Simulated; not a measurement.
Migration: Li started in the widest void in zincblende BP, 65 atoms, charge +1

Level of theory: DFT, PBEsol, PAW, plane waves.

Command:

```sh
dft run in.yaml --threads 8 --pin off --max-ram 118750MiB --runs-dir r --events-out ev --progress --plain --backend cuda --devices 0, --max-vram 170GiB
```

The input less its lattice and atoms:

```yaml
crystal:
  symmetry: { detect: false }
kpoints:
  mp_grid: { grid: [1, 1, 1], shift: [0.25, 0.25, 0.25] }
hamiltonian:
  xc: pbesol
total_charge: 1
scf:
  occupations: { method: fermi_dirac, width: 0.01 }
neb:
  images: 5
  f_tol: 0.06
  max_iterations: 90
  relax_end_points: true
```

First end, relaxed:

```
B P Li
1.0
     9.04038    0.00000    0.00000
     0.00000    9.04038    0.00000
     0.00000    0.00000    9.04038
B P Li
32 32 1
Direct
  0.99977 0.99933 0.99949
  0.99968 0.99925 0.49963
  0.99967 0.49945 0.99942
  0.99883 0.50060 0.50075
  0.49988 0.99923 0.99942
  0.50103 0.99840 0.50076
  0.50104 0.50060 0.99856
  0.50383 0.50337 0.50355
  0.24882 0.24837 0.99839
  0.24700 0.24655 0.50270
  0.25004 0.74994 0.99936
  0.24910 0.75085 0.50075
  0.75037 0.24961 0.99936
  0.75130 0.24865 0.50076
  0.75013 0.74969 0.99968
  0.75063 0.75020 0.49976
  0.24882 0.99822 0.24855
  0.25004 0.99919 0.75010
  0.24699 0.50253 0.24667
  0.24910 0.50058 0.75103
  0.75038 0.99919 0.24978
  0.75015 0.99950 0.74988
  0.75128 0.50058 0.24884
  0.75062 0.49959 0.75036
  0.99865 0.24835 0.24854
  0.99963 0.24960 0.75010
  0.99963 0.74994 0.24978
  0.99996 0.74968 0.74987
  0.50294 0.24657 0.24675
  0.50104 0.24865 0.75103
  0.50104 0.75085 0.24883
  0.50003 0.75019 0.75036
  0.12488 0.12443 0.12461
  0.12371 0.12328 0.62677
  0.12371 0.62661 0.12344
  0.12515 0.62515 0.62533
  0.62703 0.12329 0.12346
  0.62560 0.12470 0.62533
  0.62560 0.62515 0.12487
  0.62739 0.62695 0.62711
  0.37507 0.37462 0.11907
  0.37558 0.37512 0.63074
  0.37537 0.87479 0.12431
  0.37547 0.87494 0.62581
  0.87522 0.37493 0.12431
  0.87537 0.37503 0.62581
  0.87531 0.87486 0.12493
  0.87546 0.87502 0.62531
  0.37508 0.11892 0.37480
  0.37536 0.12412 0.87496
  0.37558 0.63057 0.37531
  0.37546 0.62565 0.87511
  0.87522 0.12412 0.37509
  0.87531 0.12476 0.87504
  0.87537 0.62565 0.37519
  0.87546 0.62513 0.87520
  0.11932 0.37462 0.37479
  0.12456 0.37492 0.87496
  0.12457 0.87479 0.37509
  0.12520 0.87486 0.87504
  0.63098 0.37512 0.37531
  0.62609 0.37504 0.87511
  0.62609 0.87494 0.37519
  0.62556 0.87502 0.87520
  0.37482 0.37465 0.37475
```

The last end differs by the jump below and was relaxed too.

Atom 65 (Li) jumps. The converged band:

| image | path length (Å) | energy (eV) | x of the mover (Å) | y (Å) | z (Å) |
| --- | --- | --- | --- | --- | --- |
| 0 | 0.00 | 0.000 | 3.389 | 3.387 | 3.388 |
| 1 | 0.39 | 0.381 | 3.591 | 3.587 | 3.187 |
| 2 | 0.78 | 1.173 | 3.811 | 3.808 | 2.967 |
| 3 | 1.17 | 1.564 | 4.034 | 4.030 | 2.744 |
| 4 | 1.47 | 1.364 | 4.204 | 4.200 | 2.572 |
| 5 | 1.76 | 0.993 | 4.370 | 4.366 | 2.405 |
| 6 | 2.06 | 0.820 | 4.519 | 4.515 | 2.256 |

Highest image (3):

```
B P Li
1.0
     9.04038    0.00000    0.00000
     0.00000    9.04038    0.00000
     0.00000    0.00000    9.04038
B P Li
32 32 1
Direct
  0.99862 0.99819 0.99953
  0.00037 0.99993 0.50027
  0.99956 0.49930 0.99917
  0.00019 0.49984 0.50000
  0.49974 0.99913 0.99917
  0.50027 0.99976 0.50000
  0.49897 0.49854 0.99725
  0.50393 0.50350 0.50654
  0.24391 0.24347 0.99386
  0.25150 0.25107 0.49831
  0.24989 0.75031 0.99913
  0.24432 0.75509 0.50542
  0.75074 0.24945 0.99913
  0.75552 0.24387 0.50542
  0.74830 0.74786 0.00172
  0.75085 0.75042 0.50013
  0.24966 0.99949 0.24946
  0.24937 0.99985 0.74924
  0.24380 0.50266 0.24622
  0.24983 0.49986 0.74977
  0.75068 0.99906 0.25000
  0.74997 0.99817 0.75124
  0.75266 0.49856 0.25103
  0.75083 0.49940 0.75049
  0.99994 0.24922 0.24946
  0.00029 0.24893 0.74924
  0.99950 0.75025 0.25000
  0.99860 0.74954 0.75124
  0.50309 0.24335 0.24622
  0.50029 0.24940 0.74977
  0.49899 0.75221 0.25103
  0.49984 0.75039 0.75049
  0.12318 0.12274 0.12494
  0.12626 0.12582 0.62401
  0.12297 0.62733 0.12290
  0.12340 0.62491 0.62710
  0.62777 0.12254 0.12290
  0.62535 0.12296 0.62710
  0.62309 0.62265 0.12752
  0.62792 0.62747 0.62774
  0.36814 0.36771 0.10946
  0.37611 0.37568 0.62585
  0.37484 0.87558 0.12446
  0.37558 0.87664 0.62666
  0.87601 0.37440 0.12446
  0.87708 0.37515 0.62666
  0.87438 0.87395 0.12548
  0.87568 0.87525 0.62575
  0.37585 0.12404 0.37433
  0.37536 0.12310 0.87308
  0.36912 0.63966 0.38169
  0.37481 0.62557 0.87442
  0.87701 0.12327 0.37521
  0.87555 0.12442 0.87475
  0.87612 0.62564 0.37580
  0.87432 0.62461 0.87632
  0.12447 0.37542 0.37433
  0.12355 0.37493 0.87308
  0.12371 0.87657 0.37521
  0.12486 0.87512 0.87475
  0.64009 0.36869 0.38169
  0.62600 0.37438 0.87442
  0.62607 0.87569 0.37580
  0.62504 0.87389 0.87632
  0.44620 0.44577 0.30351
```

Problem. What are the barriers forward and back?

Solution. 1.564 eV forward and 0.744 eV back, at the single k point (¼, ¼, ¼) without its symmetry partners and without charge corrections. The two differ because the ends are different sites or relaxed into different distortions; from the lower end the barrier is the larger one. The one k point singles out an axis, so the ends can be distorted along it and jumps that symmetry makes equal can differ. The highest image climbed; that it is a first-order saddle isn't proved.

Time: 13 s of wall time on one NVIDIA GB200 with 8 processor threads, on a host shared with other runs; peak host memory 2.1 GiB.
